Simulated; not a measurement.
LaN, LaAs, LaSb, LaBi: one prototype (zincblende), with N, As, Sb, Bi on the same site. Each was relaxed with r2SCAN, and the gaps are read on those cells (d direct, i indirect). All cells are spin-unpolarised, without nuclear motion, and some may be hypothetical.

| compound | a (Å) | gap, PBE (eV) | gap, r2SCAN (eV) | gap, HSE06 (eV) | mean ε∞, r2SCAN |
| --- | --- | --- | --- | --- | --- |
| LaN | 5.605 | 1.17 i (X → Γ) | 1.51 i (X → Γ) | 2.17 i (X → Γ) | 7.4 |
| LaAs | 6.800 | 1.44 d (W) | 1.68 d (W) | 2.01 d (W) | 7.4 |
| LaSb | 7.274 | 1.31 d (W) | 1.54 d (W) | 1.84 d (W) | 7.5 |

Q: Fill in the row for LaBi.

A:
```json
{"compound": "LaBi", "a (Å)": "7.388", "gap, PBE (eV)": "1.23 d (W)", "gap, r2SCAN (eV)": "1.48 d (W)", "gap, HSE06 (eV)": "1.74 d (W)", "mean ε∞, r2SCAN": "8.0"}
```
La is surrounded by 4 Bi at 3.20 Å; Bi is surrounded by 4 La at 3.20 Å.

Spin-orbit coupling is left out; in compounds of Pb, Bi, Tl or Hg it can lower a gap by up to about 1 eV, split its edges or invert the bands.

The meshes of the hybrids are coarse, so their gaps aren't converged to the digits shown.

Timing: 28 timed runs behind this (inputs of 2 atoms) needed 1.9 s to 1.7 min of wall time each (median 12 s), on 2 threads of Arm Neoverse V1 (where recorded). Some hosts were shared with other jobs. The program was a development build.
